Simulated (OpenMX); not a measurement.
Runs of OpenMX 3.8.5 on GaAs. It takes space group Amm2 (No. 38, orthorhombic). Conventional cell: a = 5.307 Å, b = 4.774 Å, c = 4.040 Å, α = 90.00°, β = 90.00°, γ = 90.00°. Ga (site symmetry mm2) is surrounded by 1 As at 1.79 Å. As (site symmetry mm2) is surrounded by 1 Ga at 1.79 Å. The cell was built by a generator and needn't be a form met in nature.

```csv
cell,gap on the mesh (eV),pressure (GPa),largest force (eV/Å)
"Amm2, 25.59 Å³/atom",none,(b),(c)
"Amm2, 30.04 Å³/atom",none,(a),11.89
"Amm2, 27.82 Å³/atom",none,41.4,14.00
"Amm2, 24.48 Å³/atom",none,67.4,18.20
"Amm2, 26.7 Å³/atom",none,48.5,15.23
```

Alike in all rows: task single point; level PBE; potentials or basis OpenMX 2013 PBE set, Ga7.0-s3p2d2, As7.0-s3p2d2, grid cutoff 500 Ry; no spin polarisation; k mesh 5 × 7 × 7; smearing fermi-dirac 0.05 eV.

**Question.** Estimate the missing entries.

**Answer.** (a) 30.3; (b) 57.1; (c) 16.59.

Caveats: the basis has few d functions beyond the semicore shells, which can make volumes several per cent too large; the basis of atomic orbitals isn't converged, which shifts pressures, moduli and gaps; forces of over 1 eV/Å show positions far from the minimum, so gaps and moduli don't describe the material at rest; this functional lacks dispersion, which binds the layers, so the pressure and a relaxed spacing across them are unreliable (some runs); the cell as given lies far from equilibrium (some runs).

A k mesh can miss the band edges, and the runs leave out spin-orbit coupling on As, Ga.

A gap of «none» marks a metal or a gap under the smearing width.

Timing: 5 timed runs behind this (PBE single point; inputs of 2 atoms) took 67 to 79 s of wall time each (median 70 s), on one thread of Arm Neoverse V1. Launch command: `openmx GaAs.dat -nt 1 > GaAs.std`. The hosts were shared, so the times are rough.
